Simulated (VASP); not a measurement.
Input of a VASP 6.6.1 run:

Contents of INCAR:

```
PREC = Accurate
ENCUT = 520
EDIFF = 1E-6
ISMEAR = 0
SIGMA = 0.1
LREAL = False
LASPH = True
NELM = 100
ALGO = Fast
ISIF = 2
LWAVE = False
LCHARG = False
GGA = PE
NBANDS = 43
```

Contents of KPOINTS:

```
Automatic mesh
0
Gamma
  6 6 6
```

POSCAR

```
Pt2W
1.0
   -3.0234855552      3.0234855552      2.5167528749
    3.0234855552     -3.0234855552      2.5167528749
    3.0234855552      3.0234855552     -2.5167528749
Pt W
4 2
Direct
    0.6670000000      0.1670000000      0.8340000000
    0.1670000000      0.3330000000      0.5000000000
    0.3330000000      0.8330000000      0.1660000000
    0.8330000000      0.6670000000      0.5000000000
    0.2500000000      0.2500000000      0.0000000000
    0.7500000000      0.7500000000      0.0000000000
```

Potentials or basis: VASP PAW PBE potentials, release 64 (Pt, W_sv).

The run is started by

```bash
$ cat potpaw_PBE.64/Pt/POTCAR potpaw_PBE.64/W_sv/POTCAR > POTCAR
$ mpirun -np 1 vasp_std > vasp.out
```

(1) Estimate the band gap on the k mesh.

(2) What does it give for the largest force?

Results:

(1) none (metal or under the smearing width).

(2) 2.345 eV/Å.

Caveat: forces of over 1 eV/Å show positions far from the minimum, so gaps and moduli don't describe the material at rest.

Timing: the PBE single point behind this (6 atoms in its input) took 1.8 min on one MPI rank of AMD EPYC 9R14 (Zen 4). The host was shared with other jobs, which can slow a run.
